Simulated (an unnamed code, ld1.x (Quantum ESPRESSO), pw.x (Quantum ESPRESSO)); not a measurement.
# pw.x on fcc Sb: one setting changed

Potential: PAW, ld1.x (Quantum ESPRESSO) 7.5, PBE; core [Kr], reference 4d10 5s2 5p3; waves: 5s (bound): rcut 1.95, rcutus 2.15 bohr; 5s channel at 0.05 Ry: rcut 1.95, rcutus 2.15 bohr; 5p (bound): rcut 2.00, rcutus 2.50 bohr; 5p channel at 1.45 Ry: rcut 2.00, rcutus 2.50 bohr; 4d (bound): rcut 1.25, rcutus 1.60 bohr; 4d channel at 0.95 Ry: rcut 1.25, rcutus 1.60 bohr; local part: all-electron potential smoothed inside 2.30 bohr (lloc = -2); core correction: Bessel-smoothed model core inside 1.40 bohr; augmentation: PSQ, inside the norm-conserving radii.

The reference run (k-mesh 12³, cutoffs 120/900 Ry, Fermi–Dirac 0.01 Ry, mixing_beta 0.4, conv_thr 1e-9, no spin) gives 0.50 GPa at 27.596 Å³/atom, where all-electron LAPW gives -0.00 GPa. This run, with its own iteration cap, changes tot_charge to -2, a wrong or extreme entry chosen on purpose.

```
&control
  calculation='scf', prefix='x', pseudo_dir='./', outdir='./tmp', tstress=.true., disk_io='none'
/
&system
  ibrav=0, nat=1, ntyp=1, ecutwfc=120, ecutrho=900, nbnd=15,
  occupations='smearing', smearing='fd', degauss=0.01, tot_charge=-2
/
&electrons
  conv_thr=1e-09, mixing_beta=0.4, electron_maxstep=70
/
ATOMIC_SPECIES
Sb 1.0 Sb.UPF
CELL_PARAMETERS angstrom
  0.00000000 2.39849443 2.39849443
  2.39849443 0.00000000 2.39849443
  2.39849443 2.39849443 0.00000000
ATOMIC_POSITIONS crystal
Sb 0.0000 0.0000 0.0000
K_POINTS automatic
12 12 12 0 0 0
```

```bash
pw.x < Sb.scf.in > Sb.scf.out
```

Problem. How does the run end?

Solution. It converges in 14 iterations; the free energy moves by +25.02 eV/atom and the pressure by +200.79 GPa. The cell is charged against a uniform background, so energy and pressure depend on the zero of the potential and are not those of the crystal.

```
Message from routine setup:
     using ibrav=0 with symmetry is DISCOURAGED, use correct ibrav instead
     lattice parameter (alat)  =       6.4099  a.u.
     unit-cell volume          =     186.2270 (a.u.)^3
     number of electrons       =        17.00
     number of Kohn-Sham states=           15
     kinetic-energy cutoff     =     120.0000  Ry
     charge density cutoff     =     900.0000  Ry
     scf convergence threshold =      1.0E-09
     Exchange-correlation= SLA  PW   PBX  PBC
     number of k points=    72  Fermi-Dirac smearing, width (Ry)=  0.0100
     iteration #  1     ecut=   120.00 Ry     beta= 0.40
     negative rho (up, down):  8.710E-04 0.000E+00
     total energy              =    -473.69654410 Ry
     estimated scf accuracy    <       2.79188324 Ry
     iteration #  2     ecut=   120.00 Ry     beta= 0.40
     negative rho (up, down):  4.040E-03 0.000E+00
     total energy              =    -473.85106717 Ry
     estimated scf accuracy    <       0.24372349 Ry
     iteration #  3     ecut=   120.00 Ry     beta= 0.40
     negative rho (up, down):  2.282E-03 0.000E+00
     total energy              =    -473.98296062 Ry
     estimated scf accuracy    <       0.05491212 Ry
     [... 8 iterations left out ...]
     iteration # 12     ecut=   120.00 Ry     beta= 0.40
     total energy              =    -473.98141821 Ry
     estimated scf accuracy    <       0.00000001 Ry
     iteration # 13     ecut=   120.00 Ry     beta= 0.40
     total energy              =    -473.98141821 Ry
     estimated scf accuracy    <          3.9E-09 Ry
     iteration # 14     ecut=   120.00 Ry     beta= 0.40
     the Fermi energy is    13.5878 ev
!    total energy              =    -473.98141820 Ry
     estimated scf accuracy    <          2.1E-10 Ry
     smearing contrib. (-TS)   =      -0.00307932 Ry
     The total energy is F=E-TS. E is the sum of the following terms:
     one-electron contribution =     -62.35260506 Ry
     hartree contribution      =      43.09783032 Ry
     xc contribution           =     -40.48915640 Ry
     ewald contribution        =    -113.79972604 Ry
     one-center paw contrib.   =    -300.43468171 Ry
     convergence has been achieved in  14 iterations
          total   stress  (Ry/bohr**3)                   (kbar)     P=     2012.86
     Message from routine punch:
     Nothing written, as per user request (disk_io='none')
```

The run took about 2.3 min on one core of a shared host (Neoverse-V1, 32 threads, 247 GiB, load 20).
